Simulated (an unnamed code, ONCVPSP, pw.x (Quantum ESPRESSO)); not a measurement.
# zirconium (Zr): does the ONCV potential hold in the solid?

zirconium, optimised norm-conserving Vanderbilt (ONCV), made with ONCVPSP 4.0.1.1 (patched build) (PBE, scalar-relativistic). Core [Ar] 3d10, reference 4s2 4p6 4d2 5s2. Waves: 4s+5s: rc 1.84 bohr, ncon 4, nbas 9, qcut 4.4 1/bohr, 3 projectors, debl 2 Ha; 4p: rc 1.30 bohr, ncon 3, nbas 6, qcut 6.2 1/bohr, 2 projectors, debl 4 Ha; 4d: rc 2.74 bohr, ncon 4, nbas 9, qcut 4.5 1/bohr, 2 projectors, debl 0.9 Ha; f scattering state at 0.15 Ha: rc 2.60 bohr, ncon 3, nbas 6, qcut 4.4 1/bohr, 1 projector. Local part: polynomial inside 1.22 bohr (lpopt 3, dvloc0 0 Ha). Core correction: Teter function, fcfact 2.75, rcfact 1.3.

Crystal test: bcc Zr in pw.x 7.5, no spin, 13³ k-points, Fermi–Dirac smearing 0.01 Ry, cutoffs 155/620 Ry. The reference is all-electron LAPW (unnamed code) with the same functional, mesh and smearing; V0 and B0 come from Birch–Murnaghan fits to the pressures at five volumes. Errors are pseudo minus all-electron; Δ is the rms difference of the E(V) curves that follow from these fits, minima aligned, over ±6 % about the mean V0. Mesh and smearing are coarse, so the numbers serve the comparison and aren't converged zero-temperature values; the lattice is a test structure that the element need not adopt.

| V (Å³/atom) | P all-electron (GPa) | P pseudo (GPa) |
| --- | --- | --- |
| 21.920 | 4.41 | 4.06 |
| 22.497 | 1.91 | 1.62 |
| 23.074 | -0.34 | -0.57 |
| 23.651 | -2.37 | -2.55 |
| 24.228 | -4.19 | -4.33 |

All-electron: a0 = 3.582 Å (V0 = 22.98 Å³/atom), B0 = 86.4 GPa.

Pseudopotential: mean pressure error (GPa): -0.24; a0 (Å): 3.579; a0 error (%): -0.09; B0 error (%): -1.6; Δ (meV/atom): 1.3. Atomic configuration tests: 1 of 4 tests not solved or not reliable.

Problem. At the middle volume, how do free energy and pressure move when the wave cutoff is lowered (ecutrho kept at four times it)?

Solution.

| cutoff (Ry) | shift of F (meV/atom) | shift of P (GPa) |
| --- | --- | --- |
| 70 | +112.5 | -1.18 |
| 93 | +79.7 | -0.17 |
| 124 | +26.4 | -1.16 |

The run at the middle volume (84 k-points, 7 iterations) took about 39 s on one core of a shared host (Intel(R) Xeon(R) Platinum 8559C, 64 threads, 496 GiB, load 32).
